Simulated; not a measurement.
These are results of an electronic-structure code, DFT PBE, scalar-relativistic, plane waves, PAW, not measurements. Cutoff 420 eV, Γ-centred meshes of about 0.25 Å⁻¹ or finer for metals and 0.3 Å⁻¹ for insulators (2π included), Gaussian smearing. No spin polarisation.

Relaxed structures of La2ZrO4, with energies over the first row. Coordination counts O atoms around La and Zr (those within 1.25 times the shortest such distance or 1.15 times the sum of covalent radii; a plus sign parts nearer from farther groups; a slash parts the counts of unlike sites).

```json
{"#": "1", "form": "Pbam", "sites": "La 4h; Zr 2a; O 4g, 4h", "V (Å³/atom)": "15.3", "coordination": "La 7, Zr 6", "ΔE (meV/atom)": "0"}
{"#": "2", "form": "I4/mmm", "sites": "La 4e; Zr 2a; O 4c, 4d", "V (Å³/atom)": "17.2", "coordination": "La 4+4, Zr 4", "ΔE (meV/atom)": "10"}
{"#": "3", "form": "I4/mmm", "sites": "La 4e; Zr 2a; O 4e, 4c", "V (Å³/atom)": "15.8", "coordination": "La 1+8, Zr 6", "ΔE (meV/atom)": "124"}
{"#": "4", "form": "Amm2", "sites": "La 2b, 2a; Zr 2b; O 2b, 2a, 2b, 2a", "V (Å³/atom)": "15.9", "coordination": "La 6/6+2, Zr 2+3", "ΔE (meV/atom)": "155"}
```

A further structure, relaxed alike:

```
La Zr O
1.0
     2.79297   -6.60315    0.00000
     2.79297    6.60315    0.00000
     0.00000    0.00000    5.94852
La Zr O
4 2 8
Direct
  0.65935 0.34065 0.00466
  0.15935 0.84065 0.49534
  0.84065 0.15935 0.50465
  0.34065 0.65935 0.99535
  0.50000 0.50000 0.50000
  0.00000 0.00000 0.00000
  0.28795 0.21205 0.75000
  0.71205 0.78795 0.25000
  0.21205 0.28795 0.25000
  0.78795 0.71205 0.75000
  0.65798 0.34202 0.41586
  0.15798 0.84202 0.08414
  0.84202 0.15798 0.91586
  0.34202 0.65798 0.58414
```

Question: Place it among the others.

Answer: It falls between rows 2 and 3, 75 meV/atom above row 1, with space group Cmce (No. 64) and 15.7 Å³/atom. Counting O atoms around La and Zr, this cell has La 6, Zr 6 and row 1 has La 7, Zr 6. La has 4 O at 2.45–2.61 Å, 2 O at 2.83 Å, 2 O at 3.30 Å, 4 Zr at 3.50–3.67 Å, 1 O at 3.50 Å and 4 La at 3.68–3.82 Å; around Zr lie 6 O at 2.10–2.15 Å and 8 La at 3.50–3.67 Å; O on a site of symmetry 2 has 2 Zr at 2.10 Å and 2 La at 2.61 Å; O on a site of symmetry m has 1 Zr at 2.15 Å, 2 La at 2.45–2.47 Å and 2 La at 2.83 Å.

For metals, differences of a few meV/atom aren't resolved. Trial moments fell under 0.15 μB along the way in Pbam, Cmce, I4/mmm and Amm2; another start might hold them. With atoms moved at random, row 2 went lower on a coarse mesh, which no converged run confirmed. Other cells relaxed within their symmetry can be saddle points.

Wall-clock times with 7 to 14 atoms in the input, where recorded: PBE single point (4 runs), 36 s to 2 min each; PBE cell relaxation (5 runs), 4.2 to 13 min each. They ran on one thread of Arm Neoverse V2. Launch command: `dft run input.yaml --threads 1 --pin off --max-ram 2560MiB --backend cpu --events-out ev --progress --plain --runs-dir out`. Each time covers all that its run computed. The hosts were shared, so the times are rough. The program was a development build.
